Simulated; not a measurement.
**Single run: AgBr**

Run with:

```bash
dft run input.yaml --threads 1 --pin off --max-ram 2560MiB --backend cpu --events-out ev --progress --plain --runs-dir out
```

Input:

```yaml
crystal:
  lattice:
    - [0.0, 2.847029, 2.847029]
    - [2.847029, 0.0, 2.847029]
    - [2.847029, 2.847029, 0.0]
  atoms:
    - { symbol: Ag, position: [0.0, 0.0, 0.0] }
    - { symbol: Br, position: [0.5, 0.5, 0.5] }
  symmetry: { tolerance: 0.0003 }
kpoints:
  mp_grid: { grid: [6, 6, 6], shift: [0, 0, 0] }
magnetization:
  spin_polarized: false
scf:
  occupations: { method: methfessel_paxton, width: 5.0 }
  max_iter: 50
hamiltonian:
  pseudopotentials: { kind: paw }
  xc: pbe
basis:
  ecutwfc: 420
output:
  forces: true
  stress: true
  eigenvalues: true
```

Origin of the cell: a known structure type with other elements, at an estimated volume, so it need not be a known compound.

Output (shortened):

```
SCF iter   1: F=—  HF=-10372.053973 eV  Δρ=1.31e-2  dr2=6.35e-2
SCF iter   2: F=—  HF=-10372.053609 eV  S|Δr|=    0.00e0  Δρ=1.21e-2  dr2=5.22e-2
SCF iter   3: F=—  HF=-10372.039862 eV  S|Δr|=    0.00e0  Δρ=1.01e-3  dr2=3.66e-4
SCF iter   4: F=—  HF=-10372.039876 eV  S|Δr|=    0.00e0  Δρ=7.16e-5  dr2=1.80e-6
SCF iter   5: F=—  HF=-10372.039894 eV  S|Δr|=    0.00e0  Δρ=8.31e-6  dr2=3.85e-8
SCF iter   6: F=-10372.039894 eV  HF=-10372.039894 eV  S|Δr|=    0.00e0  Δρ=1.38e-6  dr2=1.11e-9
SCF 1 converged in 6 iterations: F = -10372.039894 eV  dr2 = 1.11e-9
SCF converged after 6 iterations
Stability not checked: this state was not tested for a lower state beside it, because cold or Methfessel-Paxton smearing, or corrected tetrahedra, fill the levels in a way that the test cannot read (fill_not_monotonic; […]
Free energy (F): -10372.039894 eV
Harris-Foulkes:  -10372.039894 eV  (|F-HF|=1.60e-10)
Internal energy: -10375.162837 eV  (E = F + TS)
E sigma→0 (E₀):  -10372.820630 eV
[… 16 lines left out …]
  Σ components = -10372.039894   (vs F -10372.039894, Δ=0.00e0)
--- Forces (eV/Å), atoms counted from 1 ---
  atom   1  Ag    -0.000000     0.000000     0.000000
  atom   2  Br     0.000000     0.000000    -0.000000
  max |Σ_I F_I| component: 0.0 eV/Å
--- Stress (GPa, compression-positive) ---
        0.986024      -0.000000       0.000000
       -0.000000       0.986024       0.000000
        0.000000      -0.000000       0.986024
  P = ⅓ Tr σ = 0.9860 GPa (9.860 kbar)
```

Q: Why shouldn't this run be trusted?

A: It holds a smearing of electronvolts: `scf.occupations` typed as { method: methfessel_paxton, width: 5.0 }. Self-consistency was reached. Its numbers aren't properties of the system.

The run took 2.7 s on 1 thread of Arm Neoverse N1, on a shared host, peak memory 0.35 GiB, from the program's own first density.
